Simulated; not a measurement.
## Two states of RuN

```
Ru N
1.0
     4.35921    2.17960    2.17960
     2.17960    4.35921    2.17960
     2.17960    2.17960    4.35921
Ru N
2 2
Direct
  0.00000 0.00000 0.00000
  0.50000 0.50000 0.50000
  0.25000 0.25000 0.25000
  0.75000 0.75000 0.75000
```

The numbers come from plane-wave PAW DFT: r2SCAN, with U_eff = 1.26 eV on Ru d (all-electron-ortho-atomic projectors), 500 eV, 7×7×7 Γ-centred k points, fermi-dirac occupations (width 0.0588 eV). Nothing was relaxed.

State A: Ru1 up, Ru2 up (collinear spin). State B: no moments (no spin polarisation).

Q: Compare the two self-consistent states.

A: State A is lower by 104.7 meV an atom at zero smearing; in free energy at this smearing B lies +96.4 meV an atom from A.

```
state  free energy (meV/atom)  largest moment in a small sphere (μB)  net moment (μB/cell)  gap on mesh (eV)  pressure (GPa)  largest force (eV/Å)
    A                     0.0                                   0.87                  2.42             metal           -10.7                  0.06
    B                    96.4                                   0.00                  0.00             metal           -13.4                  0.00
```

Origin: a known structure type with other elements, at an estimated volume, so it need not be a known compound. Caveats: the state breaks the symmetry of the cell; the k mesh is coarse if the cell is a metal; atoms or cell far from equilibrium.

Run times: of two timed runs behind this (inputs of 4 atoms), the shorter took 36 s of wall time and the longer 3.5 min, on one thread (processor not recorded). The program was a development build.
